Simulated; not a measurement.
The cell is a 12-atom cell of SnGe₃O₈ built on the rutile structure (relaxed group Cmmm); cell and atoms were relaxed with r2SCAN. The symmetry is Cmmm (No. 65, orthorhombic); conventional cell a = 6.313 Å, b = 6.407 Å, c = 5.920 Å, 9.98 Å³ an atom. Ge has 6 O at 1.89–1.92 Å; Sn has 6 O at 2.02–2.04 Å; O has 2 Ge at 1.87–1.89 Å and 1 Sn at 2.02 Å; O has 2 Ge at 1.92 Å and 1 Sn at 2.04 Å; Ge has 6 O at 1.87–1.96 Å; O has 3 Ge at 1.90–1.96 Å.

```cif
data_structure
_symmetry_space_group_name_H-M 'Cmmm'
_symmetry_Int_Tables_number 65
_cell_length_a 6.3130
_cell_length_b 6.4073
_cell_length_c 5.9199
_cell_angle_alpha 90.000
_cell_angle_beta 90.000
_cell_angle_gamma 90.000
_cell_volume 239.46
loop_
_atom_site_label
_atom_site_type_symbol
_atom_site_symmetry_multiplicity
_atom_site_Wyckoff_symbol
_atom_site_fract_x
_atom_site_fract_y
_atom_site_fract_z
_atom_site_occupancy
Ge1 Ge 4 l 0.50000 0.00000 0.25686 1
Sn1 Sn 2 a 0.00000 0.00000 0.00000 1
O1 O 8 o 0.20026 0.00000 0.26635 1
O2 O 4 i 0.50000 0.81826 0.00000 1
Ge2 Ge 2 d 0.00000 0.00000 0.50000 1
O3 O 4 j 0.50000 0.80530 0.50000 1
```

4 runs of the program on this cell differ in the functional (and in the settings that go with it). Levels are in eV from each run's valence top; v1 is the last filled band, c1 the first empty one.

Run A, mean stress 0.0 GPa (compression positive):
```tsv
point	v4	v3	v2	v1	c1	c2
Γ	-1.67	-0.85	-0.73	0.00	2.09	6.40
Y	-1.25	-1.20	-1.14	-0.96	4.94	5.17
C₀	-1.25	-1.20	-1.14	-0.96	4.94	5.18
```

Run B, mean stress +10.0 GPa (compression positive):
```tsv
point	v4	v3	v2	v1	c1	c2
Γ	-1.69	-0.86	-0.73	0.00	1.40	5.63
Y	-1.25	-1.17	-1.13	-0.93	4.20	4.40
C₀	-1.25	-1.17	-1.13	-0.93	4.21	4.40
```

Run C, mean stress -1.5 GPa (compression positive):
```tsv
point	v4	v3	v2	v1	c1	c2
Γ	-1.51	-0.75	-0.68	0.00	3.99	8.49
Y	-1.26	-1.21	-1.14	-1.03	7.00	7.20
C₀	-1.26	-1.21	-1.15	-1.03	7.00	7.20
```

Run D, mean stress -1.4 GPa (compression positive):
```tsv
point	v4	v3	v2	v1	c1	c2
Γ	-1.51	-0.76	-0.69	0.00	3.27	7.71
Y	-1.25	-1.21	-1.14	-1.02	6.23	6.43
C₀	-1.25	-1.21	-1.14	-1.02	6.23	6.43
```

**Question.** Match the runs to PBE, r2SCAN, HSE06, PBE0.

**Answer.** A is r2SCAN, B is PBE, C is PBE0, D is HSE06. In order of the gap: PBE 1.40, r2SCAN 2.09, HSE06 3.27, PBE0 3.99 eV. The stress vanishes for r2SCAN, which relaxed the cell.

The cell comes from a prototype generator: it can be a known phase or a hypothetical one. Spin polarisation is off.

No spin-orbit coupling is included; it can move band edges with weight on the heavy atoms by tenths of an eV.

The stress of a hybrid is loosely converged in these runs.

The meshes of the hybrids are coarse, so their gaps aren't converged to the digits shown.

Wall time of the runs with 12 atoms in the input: r2SCAN single point, 5.9 s; PBE band structure, 9.1 s; r2SCAN relaxation, 11 s; PBE relaxation, 16 s; PBE0 single point, 75 s; HSE06 single point, 81 s. They ran on one NVIDIA H100 GPU, with 2 threads of AMD EPYC 7R13 (Zen 3). This isn't a like-for-like benchmark. The hosts were shared, so the times are rough. The program was a development build.
